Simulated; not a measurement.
An input:

```yaml
crystal:
  lattice:
    - [-1.5236668997, 1.5236668997, 1.5236668997]
    - [1.5236668997, -1.5236668997, 1.5236668997]
    - [1.5236668997, 1.5236668997, -1.5236668997]
  atoms:
    - { symbol: Ir, position: [0.0, 0.0, 0.0] }
hamiltonian:
  xc: pbe
  pseudopotentials:
    kind: paw
    paw:
      Ir: "pseudopotentials/Ir.paw"
basis:
  ecutwfc: 420
  fft_grid_basis: typed
kpoints:
  mp_grid: { grid: [14, 14, 14], shift: [0, 0, 0] }
magnetization:
  spin_polarized: false
scf:
  occupations: { method: fermi_dirac, width: 0.1 }
relax:
  max_steps: 60
  f_tol: 0.01
  cell: {}
output:
  write_density: true
  write_potential: true
  elf: true
  volumetric_format: npy
```

Output

```
Engine: dft, x86_64-unknown-linux-gnu
Pseudopotentials: kind: paw
Pseudopotential: Ir, paw, valence charge 17, recommended cutoff 420 eV (normal) 
Functional definition: PBE
  parameter kappa = 0.804
  parameter beta = 0.06672455060314922
  exchange = pbe_x(kappa = kappa, mu = beta*pi^2/3)
  correlation = pbe_c(beta = beta)
Crystal: 1 atoms, lattice volume = 14.149 Å³
Basis set: ecut = 420 eV, 249 PW (Γ), exchange–correlation on 36×36×36 points (8 copies of the dense FFT grid, shifted against one another)
Bands: 13, of which v1, the nominal top of the filled ones, is band 9 counted from 1 (8 counted from 0)
Symmetry: 48 space group operations
Space group: Im-3m (ITA 229), of the structure as read, at distance tolerance 2.4e-5 Å
k-points: 104 of 2744
Non-local potential: Ir, projectors of the file, l = 0: 3, l = 1: 2, l = 2: 2, l = 3: 1
PAW form: soft (Blöchl's): semilocal exchange-correlation on the pseudo side does not see the compensation charge
PAW one-centre angular grid: Ir, 590 points (default); XC on 64 Gauss nodes
Initial density: superposition of atomic densities (neutral atoms: chi_scale 0, normalization atom), corrected by the library's trained network
Initial wavefunctions: pseudopotential atomic-orbital guess
Functional: x = pbe(κ = 0.804, μ = 0.2195149727645171), c = pbe(β = 0.06672455060314922)
SCF iter   1: F=—  HF=-11934.650030 eV  |F-HF|=—  |Δ(HF+E_count)|=         —  Δρ=5.37e-3  dr2=1.72e-3  ethr=1.77e-3  ⟨swp⟩=5.0  Hψ=6749  notcnv=0
SCF iter   2: F=—  HF=-11934.650237 eV  |F-HF|=—  |Δ(HF+E_count)|=   2.07e-4  Δρ=2.35e-3  dr2=1.53e-4  ethr=1.01e-5  ⟨swp⟩=2.2  Hψ=2631  notcnv=0
SCF iter   3: F=—  HF=-11934.650435 eV  |F-HF|=—  |Δ(HF+E_count)|=   1.98e-4  Δρ=1.15e-3  dr2=3.52e-5  ethr=9.02e-7  ⟨swp⟩=2.1  Hψ=1840  notcnv=0
SCF iter   4: F=—  HF=-11934.650501 eV  |F-HF|=—  |Δ(HF+E_count)|=   6.57e-5  Δρ=2.82e-5  dr2=3.07e-8  ethr=2.07e-7  ⟨swp⟩=2.0  Hψ=1741  notcnv=0
iter 5 did not close the SCF: its close was put off for the readings that it lacked (scf_convergence_deferred on its scf_iter line)
SCF iter   5: F=-11934.650501 eV  HF=-11934.650501 eV  |F-HF|=2.33e-10  |Δ(HF+E_count)|=   4.03e-8  Δρ=6.53e-6  dr2=1.03e-9  ethr=1.81e-10  ⟨swp⟩=2.1  Hψ=2247  notcnv=0
SCF iter   6: F=-11934.650501 eV  HF=-11934.650501 eV  |F-HF|=1.09e-11  |Δ(HF+E_count)|=  1.13e-10  Δρ=4.94e-7  dr2=2.91e-11  ethr=6.03e-12  ⟨swp⟩=4.0  Hψ=6198  notcnv=0
SCF 1 converged in 6 iterations: F = -11934.650501 eV  dr2 = 2.91e-11
relax step   1: F+E_penalty+E_count = -11934.65050118 eV  Δ(F+E_penalty+E_count) = +0.000e0 eV  max|allowed force component| = 0.000e0 eV/Å  Δτ_max = 0.0000 Å  P = +22.378 GPa  Ω = 14.149 Å³  (6 SCF iters, dr2 threshold 1.00e-7 eV, accepted)
...
iter 1 solved again at ethr=3.02e-8 eV; its pass at ethr=3.10e-3 eV (dr2=5.13e-6 eV) is discarded
SCF iter   1: F=—  HF=-11934.710406 eV  |F-HF|=—  |Δ(HF+E_count)|=         —  Δρ=4.01e-6  dr2=5.84e-10  ethr=3.02e-8  ⟨swp⟩=3.0  Hψ=10314  notcnv=0
SCF iter   2: F=—  HF=-11934.710403 eV  |F-HF|=—  |Δ(HF+E_count)|=   2.23e-6  Δρ=1.96e-6  dr2=1.24e-10  ethr=3.43e-12  ⟨swp⟩=2.2  Hψ=2300  notcnv=0
SCF iter   3: F=—  HF=-11934.710403 eV  |F-HF|=—  |Δ(HF+E_count)|=  1.75e-10  Δρ=3.64e-7  dr2=1.70e-11  ethr=1.00e-12  ⟨swp⟩=2.1  Hψ=1642  notcnv=0
SCF iter   4: F=-11934.710403 eV  HF=-11934.710403 eV  |F-HF|=7.28e-12  |Δ(HF+E_count)|=  1.09e-11  Δρ=8.23e-8  dr2=3.34e-13  ethr=1.00e-12  ⟨swp⟩=5.0  Hψ=4884  notcnv=0
SCF 7 converged in 4 iterations: F = -11934.710403 eV  dr2 = 3.34e-13
relax step   7: F+E_penalty+E_count = -11934.71040343 eV  Δ(F+E_penalty+E_count) = -9.459e-11 eV  max|allowed force component| = 0.000e0 eV/Å  Δτ_max = 0.0000 Å  P = +0.001 GPa  Ω = 15.062 Å³  stress off target by 1.07e-3 GPa  SCF on the basis re-selected at this cell (its energy is not comparable with the rows above)  (4 SCF iters)
basis re-selected at this cell: Δ(F+E_penalty+E_count) = -9.459e-11 eV, ΔP = -0.000 GPa vs the last step (what re-selecting the basis moved, of the pressure what is left beyond the Pulay correction that the steps carried, after the strain that the cell walked since its last selection, with what the two solves' SCF thresholds leave and, on support functions, any second-order correction that the steps lacked; it is no measure of the basis error at this ecutwfc). This SCF's stress stands 1.07e-3 GPa from its target on what of the cell is left free (relax.cell.stress_tol is 5.00e-2 GPa) and its largest allowed force component is 0.00e0 eV/Å (relax.f_tol is 1.00e-2 eV/Å): within both
SCF converged after 4 iterations
Free energy (F): -11934.710403 eV
Harris-Foulkes:  -11934.710403 eV  (|F-HF|=7.28e-12)
Internal energy: -11934.637788 eV  (E = F + TS)
E sigma→0 (E₀):  -11934.674096 eV
Entropy (-TS):   -0.072615 eV (-72.615 meV/atom)
Fermi energy:    23.641047 eV
--- Per-component energies (eV) ---
  E_band       = -108.459179
  E_kinetic    = 622.719419
  E_local      = -1139.051403  (includes V_loc(G=0)·N_el)
  E_nonlocal   = 73.298039
  E_hartree    = 432.976158
  E_xc         = -267.309423
  E_vxc        = -299.189687  (∫ρ·V_xc dr)
  E_paw        = -9223.640411  (= ΣΔE_a)
  E_vpaw       = -232.187929  (= ΣTr[D̂ρ^β])
  E_aug_tail   = 0.000059  (compensation charges beyond the density's cutoff)
  E_ewald      = -2433.630225
  E_smearing   = -0.072615  (= −TS)
  E_closure    = 0.000000  (closes the sum)
  Σ components = -11934.710403   (vs F -11934.710403, Δ=0.00e0)
--- Forces (eV/Å), atoms counted from 1 ---
  atom   1  Ir    -0.00000000    -0.00000000     0.00000000
  max |Σ_I F_I| component: 3.18e-32 eV/Å
--- Stress (GPa, compression-positive) ---
        0.001069      -0.000000       0.000000
        0.000000       0.001069       0.000000
        0.000000       0.000000       0.001069
  P = ⅓ Tr σ = 0.0011 GPa (0.011 kbar)
--- Band table (eV; the first three rows and the last of 104) ---
  k-point 0: bands = ["-68.6320", "-25.1910", "-25.1910", "-25.1910", "13.4030", "20.2361", "20.2361", "20.2361", "23.1395", "23.1395", "39.8653", "39.8653", "39.8653"]
  k-point 1: bands = ["-68.6293", "-25.2243", "-25.2023", "-25.1909", "13.6287", "20.1343", "20.2291", "20.4315", "23.0017", "23.1460", "39.9963", "40.1691", "40.2149"]
  k-point 2: bands = ["-68.6218", "-25.3167", "-25.2337", "-25.1906", "14.2696", "19.8603", "20.1807", "21.0045", "22.7329", "23.1724", "40.1692", "40.6499", "41.2234"]
  k-point 103: bands = ["-68.5350", "-25.6657", "-25.6657", "-25.6657", "16.9797", "16.9797", "25.1084", "25.1084", "25.1084", "31.3442", "31.3442", "31.3442", "37.7956"]
--- Relaxed structure (5 steps of the walk, 4 accepted, 2 SCFs on fresh bases) ---
  F+E_penalty+E_count = -11934.71040343 eV   max|allowed force component| = 0.000e0 eV/Å   (the final SCF, on the basis selected at the relaxed cell)
  cell:  # Å, volume = 15.0624 Å³
    - [-1.5557685081292305, 1.5557685081292305, 1.5557685081292305]
    - [1.5557685081292305, -1.5557685081292305, 1.5557685081292305]
    - [1.5557685081292305, 1.5557685081292305, -1.5557685081292305]
  atoms:
    - { symbol: Ir, position: [0.0, 0.0, 0.0] }
```

Command:

```sh
dft run input.yaml --threads 1 --pin off --max-ram 3584MiB --backend cpu --events-out ev --progress --plain --runs-dir out
```

On 1 thread of Intel(R) Xeon(R) Platinum 8259CL CPU @ 2.50GHz (Skylake/Cascade Lake) (shared host) this took about 12 s of wall time and 11 s of CPU time.
